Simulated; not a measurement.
## What a trial cell of LiGa relaxes into

Theory: DFT PBE, scalar-relativistic, plane waves, PAW.

LiGa was placed on the CuAu (L1_0) structure type (P4/mmm, No. 123), with Li in place of Cu, Ga in place of Au, at a guessed volume.

Input of the last, converged step (default PAW datasets):

```yaml
crystal:
  lattice:
    - [2.8376240276, 0.0, 0.0]
    - [0.0, 2.8376240276, 0.0]
    - [0.0, 0.0, 3.7193143505]
  atoms:
    - { symbol: Li, position: [0.5, 0.5, 0.5] }
    - { symbol: Ga, position: [0.0, 0.0, 0.0] }
basis:
  ecutwfc: 420
kpoints:
  mp_grid: { grid: [20, 20, 16] }
hamiltonian:
  xc: pbe
scf:
  occupations: { method: gaussian, width: 0.1 }
output:
  forces: true
  stress: true
  eigenvalues: true
relax:
  adjacent_minimum: "off"
  f_tol: 0.01
  max_steps: 80
  cell: { stress_tol: 0.05 }
```

Launched as:

```bash
dft run input.yaml --threads 1 --pin off --max-ram 2560MiB --backend cpu --events-out ev --progress --plain --runs-dir out
```

It took 2.3 min on 1 thread of Arm Neoverse V2, on a shared host, peak memory 0.51 GiB.

End of the output:

```
SCF converged after 6 iterations
Free energy (F): -3988.247568 eV
Harris-Foulkes:  -3988.247568 eV  (|F-HF|=1.36e-12)
Internal energy: -3988.245098 eV  (E = F + TS)
E sigma→0 (E₀):  -3988.246333 eV
Entropy (-TS):   -0.002470 eV (-1.235 meV/atom)
Fermi energy:    6.885086 eV
--- Per-component energies (eV) ---
  E_band       = -143.348624
  E_kinetic    = 137.379216
  E_local      = -2102.324432  (includes V_loc(G=0)·N_el)
  E_nonlocal   = 388.860538
  E_hartree    = 961.871685
  E_xc         = -80.264094
  E_vxc        = -72.245566  (∫ρ·V_xc dr)
  E_paw        = -2006.805215  (= ΣΔE_a)
  E_vpaw       = -418.761628  (= ΣTr[D̂ρ^β])
  E_aug_tail   = -0.000120  (compensation charges beyond the density's cutoff)
  E_ewald      = -1286.962676
  E_smearing   = -0.002470  (= −TS)
  E_closure    =  0.000000  (closes the sum)
  Σ components = -3988.247568   (vs F -3988.247568, Δ=0.00e0)
--- Forces (eV/Å), atoms counted from 1 ---
  atom   1  Li     0.00000000     0.00000000     0.00000000
  atom   2  Ga     0.00000000     0.00000000     0.00000000
  max |Σ_I F_I| component: 7.89e-31 eV/Å
--- Stress (GPa, compression-positive) ---
        0.000223       0.000000       0.000000
        0.000000       0.000223       0.000000
        0.000000       0.000000       0.000347
  P = ⅓ Tr σ = 0.0003 GPa (0.003 kbar)
--- Relaxed structure (11 steps of the walk, 9 accepted, 1 SCFs on fresh bases) ---
  F+E_penalty+E_count = -3988.24756787 eV   max|allowed force component| = 4.561e-31 eV/Å   (the final SCF, on the basis selected at the relaxed cell)
  cell:  # Å, volume = 31.2605 Å³
    - [2.934971, 0.000000, 0.0]
    - [0.000000, 2.934971, 0.0]
    - [0.0, 0.0, 3.629016]
  atoms:
    - { symbol: Li, position: [0.5, 0.5, 0.5] }
    - { symbol: Ga, position: [0.000000, 0.000000, 0.0] }
```

Absolute energies hang on the potentials; compare differences alone.

The result has space group P4/mmm (No. 123). Li has 8 Ga at 2.76 Å and 4 Li at 2.93 Å; Ga has 8 Li at 2.76 Å and 4 Ga at 2.93 Å.

Against the elements it lies at -0.27 eV/atom. The zero of energy is the elements' standard structures at the same level; no fitted shifts are applied.

The k mesh leaves about 4 meV/atom of noise in metals.

Symmetry constrained the relaxation, so the result can be a saddle point.